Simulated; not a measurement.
MgBr2 in the CdI2 structure, relaxed with r2SCAN+rVV10, was run in a PAW code under altered settings. All numbers are computed, without spin polarisation but where a row says otherwise.

```yaml
crystal:
  lattice:
    - [3.82742, 0.00000, 0.00000]
    - [-1.91371, 3.31464, 0.00000]
    - [0.00000, 0.00000, 6.26934]
  atoms:
    - { symbol: Mg, position: [0.00000, 0.00000, 0.00000] }
    - { symbol: Br, position: [0.33333, 0.66667, 0.23923] }
    - { symbol: Br, position: [0.66667, 0.33333, 0.76077] }
```

The base run's other keys:
```yaml
kpoints:
  mp_grid: { grid: [6, 6, 2] }
hamiltonian:
  xc: hse06
scf:
  occupations: { method: fixed }
  n_extra_bands: 4
```

It takes 14 iterations with 1545 plane waves at 420 eV and 14 k points, and leaves a mean stress of +0.74 GPa. The gap over this mesh is 5.586 eV. It ran on 4 threads of Arm Neoverse V1, with other jobs on the host.

Outcomes, with energy and stress as changes against the base:
```tsv
setting	outcome	ΔF (meV/atom)	Δ mean stress (GPa)	gap on the mesh (eV)	iterations	wall time
scf.exx.max_outer_iter: 1	refused	–	–	–	–	0.53 s
PBE hybrid, exx coeff 0.05, omega 0.3 1/Å	converged	–	+0.8	4.559	9	7.3 s
PBE hybrid, exx coeff 1.0, omega 0.5 1/Å	converged	–	-1.8	7.098	23	13 s
```
A dash marks a value that wasn't obtained or can't be compared. Stress is positive in compression. The base took 8.6 s. The base's mesh is coarse for a hybrid, so its own values aren't converged.

- scf.exx.max_outer_iter: 1. The input is refused before any iteration. Error: invalid value for `scf.exx.max_outer_iter`: an exchange loop that starts behind the semilocal warm-up accepts no state before cycle 2, and this deck runs one: type 2 or more, or drop the key
- PBE hybrid, exx coeff 0.05, omega 0.3 1/Å. That is 5 % exact exchange, screened with ω = 0.3 1/Å, against HSE06's 25 % screened at 0.208 1/Å. The mean stress moves by +0.8 GPa and the gap on the mesh by -1.027 eV (to 4.559). Totals of different functionals aren't comparable.
- PBE hybrid, exx coeff 1.0, omega 0.5 1/Å. That is 100 % exact exchange, screened with ω = 0.5 1/Å, against HSE06's 25 % screened at 0.208 1/Å. The mean stress moves by -1.8 GPa and the gap on the mesh by +1.512 eV (to 7.098). Totals of different functionals aren't comparable.

Spin-orbit coupling is left out.

The program warns that its thresholds are loose for a hybrid's stress.

The meshes of the hybrids are coarse, so their gaps aren't converged to the digits shown.
